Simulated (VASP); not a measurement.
# PbSe: molecular dynamics with a thermostat

PbSe, Pm-3m (no. 221), 8 atoms in the cell. PBE, molecular dynamics; PAW potentials Pb, Se (PBE set).

Ensemble: Nose-Hoover chain; Target temperature (K): 1000.

## Input

INCAR:
```
SYSTEM = PbSe
ALGO = Normal ; EDIFF = 1E-6
ENCUT = 210 ; GGA = PE
IBRION = 0 ; ISIF = 2
ISMEAR = 0 ; ISYM = 0
KPAR = 2 ; LASPH = .TRUE.
LCHARG = .FALSE. ; LREAL = Auto
LWAVE = .FALSE. ; MDALGO = 4
NELM = 60 ; NELMIN = 4
NHC_NCHAINS = 3 ; NHC_PERIOD = 30
NSW = 60 ; POTIM = 3.0
PREC = Normal ; RANDOM_SEED = 704523 0 0
SIGMA = 0.05 ; TEBEG = 1000
```

KPOINTS:
```
k-points
0
Gamma
  3 3 1
```

POSCAR:
```
PbSe
1.0
    3.7843220000      0.0000000000      0.0000000000
    0.0000000000      3.7843220000      0.0000000000
    0.0000000000      0.0000000000     15.1372880000
Pb Se
4 4
Direct
    0.0000000000      0.0000000000      0.0000000000
    0.0000000000      0.0000000000      0.2500000000
    0.0000000000      0.0000000000      0.5000000000
    0.0000000000      0.0000000000      0.7500000000
    0.5000000000      0.5000000000      0.1250000000
    0.5000000000      0.5000000000      0.3750000000
    0.5000000000      0.5000000000      0.6250000000
    0.5000000000      0.5000000000      0.8750000000
```

Commands:
```
cat potpaw_PBE.64/Pb/POTCAR potpaw_PBE.64/Se/POTCAR > POTCAR
mpirun -np 2 vasp_std > vasp.out
```

## Result

- Mean temperature (K): 1088
- Rise of the mean potential energy above the start (meV/atom): -5.1
- Electronic steps per ionic step after the first: 4.1

Course of the run:

| Time (fs) | Temperature (K) | Potential energy less the first (meV/atom) |
|---|---|---|
| 3 | 1000 | 0.0 |
| 18 | 994 | 0.6 |
| 30 | 984 | 1.9 |
| 45 | 964 | 4.2 |
| 57 | 943 | 6.8 |
| 72 | 920 | 10.1 |
| 84 | 921 | 10.9 |
| 99 | 976 | 6.6 |
| 111 | 1076 | -2.4 |
| 126 | 1239 | -17.7 |
| 138 | 1345 | -27.3 |
| 153 | 1371 | -29.2 |
| 165 | 1303 | -22.9 |
| 180 | 1193 | -15.0 |

REPORT:
```
MDALGO =   4
           NHC_NCHAINS =   3
            NHC_PERIOD =    30
            NHC_NRESPA =    1
                NHC_NS =  1
               SCALING =       0
                 CNEXP =     9.000   14.000
           RANDOM_SEED =            704523                0                0

   original number of atomic DOF:         21
   number of independent constraints:      0
   number of active DOF:                  21

========================================
         MD step No.       1
========================================

  Atomic velocities initialized by STEP_tb

  >Nose-Hoover_chains
                       xs       vs(fs^-1)
   nhc_s>  -0.52348998E-08  -0.69791393E-08
   nhc_s>  -0.13889371E-03  -0.18519805E-03
   nhc_s>  -0.13888889E-03  -0.18515946E-03

  >Energies
                    E_tot             E_pot             E_kin               EPS                ES
   e_b>   -0.29742868E+02   -0.30647659E+02    0.90479141E+00    0.23935520E-04   -0.23947071E-04

  >Temperature
               T_sim     T_inst
   tmprt>   1000.000    999.962

           RANDOM_SEED =            704523               48                0

[... steps left out ...]

========================================
         MD step No.      60
========================================

  >Nose-Hoover_chains
                       xs       vs(fs^-1)
   nhc_s>  -0.32019384E-01   0.14431476E-02
   nhc_s>  -0.22547080E+01  -0.17296993E-01
   nhc_s>  -0.63205282E-01   0.15273422E-01

  >Energies
                    E_tot             E_pot             E_kin               EPS                ES
   e_b>   -0.29744578E+02   -0.30767840E+02    0.10798541E+01    0.20109602E+00   -0.25768744E+00

  >Temperature
               T_sim     T_inst
   tmprt>   1000.000   1193.439

           RANDOM_SEED =            704523               48                0
```

OSZICAR:
```
N       E                     dE             d eps       ncg     rms          rms(c)
DAV:   1     0.127723130423E+03    0.12772E+03   -0.87035E+03   250   0.615E+02
DAV:   2    -0.192037736163E+02   -0.14693E+03   -0.14299E+03   322   0.147E+02
DAV:   3    -0.322993400101E+02   -0.13096E+02   -0.13046E+02   306   0.481E+01
DAV:   4    -0.325536888608E+02   -0.25435E+00   -0.25400E+00   337   0.730E+00
DAV:   5    -0.325581232543E+02   -0.44344E-02   -0.44338E-02   307   0.928E-01    0.129E+01
DAV:   6    -0.306891366581E+02    0.18690E+01   -0.48728E+00   297   0.742E+00    0.722E+00
DAV:   7    -0.307354332324E+02   -0.46297E-01   -0.14537E+00   320   0.400E+00    0.541E+00
DAV:   8    -0.306838656080E+02    0.51568E-01   -0.68739E-02   332   0.113E+00    0.483E+00
DAV:   9    -0.309070779716E+02   -0.22321E+00   -0.17737E-01   304   0.147E+00    0.307E+00
DAV:  10    -0.306452804017E+02    0.26180E+00   -0.53958E-01   297   0.241E+00    0.128E+00
DAV:  11    -0.306482962491E+02   -0.30158E-02   -0.29489E-02   258   0.803E-01    0.618E-01
DAV:  12    -0.306483499850E+02   -0.53736E-04   -0.88492E-04   355   0.124E-01    0.620E-01
[... left out ...]
     58 T=  1233. E= -.29748492E+02 F= -.30786437E+02 E0= -.30786437E+02  EK= 0.11116E+01 SP= -.27E+00 SK= 0.20E+00
     59 T=  1212. E= -.29748920E+02 F= -.30775473E+02 E0= -.30775473E+02  EK= 0.10921E+01 SP= -.26E+00 SK= 0.20E+00
[... last step whole ...]
       N       E                     dE             d eps       ncg     rms          rms(c)
DAV:   1    -0.307678303540E+02    0.76430E-02   -0.17396E-02   402   0.151E+00    0.823E-03
DAV:   2    -0.307678404630E+02   -0.10109E-04   -0.11863E-04   282   0.512E-02    0.497E-03
DAV:   3    -0.307678404793E+02   -0.16264E-07   -0.14625E-06   252   0.576E-03    0.294E-03
DAV:   4    -0.307678403847E+02    0.94642E-07   -0.24029E-07   148   0.258E-03
     60 T=  1193. E= -.29749361E+02 F= -.30767840E+02 E0= -.30767840E+02  EK= 0.10751E+01 SP= -.26E+00 SK= 0.20E+00
```

Limits: the start isn't an energy minimum, so the mean potential energy lies below its value there; 180 fs of 8 atoms are too short for converged averages; the cell is only 3.8 Å across, so each atom moves in step with near copies of itself.

VASP 6.6.1 took 303 s on 2 cores (AMD EPYC 7R43 (Zen 3)), a shared host.
